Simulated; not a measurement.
# Two states of CrAsO₄

```
Cr As O
1.0
    -2.41210    2.39343    3.23973
     2.39017   -2.39975    3.22820
     2.40195    2.38960   -3.24439
Cr As O
1 1 4
Cartesian
  -2.2881 2.3986 3.2173
  2.3851 0.0113 1.5974
  1.1547 1.2973 0.7494
  -1.1178 1.1699 2.4543
  1.3281 1.0776 4.0406
  3.3640 1.0314 -0.8228
```

The numbers come from plane-wave PAW DFT: r2SCAN, with U_eff = 4.31 eV on Cr d (all-electron-ortho-atomic projectors), 500 eV, 5×5×5 (shifted by 0, 0.5, 0 steps) k points, fermi-dirac occupations (width 0.1 eV). Nothing was relaxed.

State A: no moments (no spin polarisation). State B: Cr1 up (collinear spin).

Q: Which state is lower, and how do they differ?

A: State B is lower by 388.3 meV an atom at zero smearing; in free energy at this smearing B lies -383.1 meV an atom from A.

| state | free energy (meV/atom) | largest moment in a small sphere (μB) | net moment (μB/cell) | gap on mesh (eV) | pressure (GPa) | largest force (eV/Å) |
| --- | --- | --- | --- | --- | --- | --- |
| A | 383.1 | 0.00 | 0.00 | metal | -16.1 | 4.55 |
| B | 0.0 | 2.31 | 2.88 | metal | -12.5 | 4.39 |

Origin: a cell with some sites substituted, so it need not be a known compound. Caveats: another magnetic order, which this cell may not hold, can open a gap; the k mesh is coarse if the cell is a metal; atoms or cell far from equilibrium; odd electron count without spin polarisation, so a magnetic state may lie lower.

Of two timed runs behind this (inputs of 6 atoms), the shorter needed 57 s of wall time and the longer 1.8 min, on one thread (processor not recorded). The program was a development build.
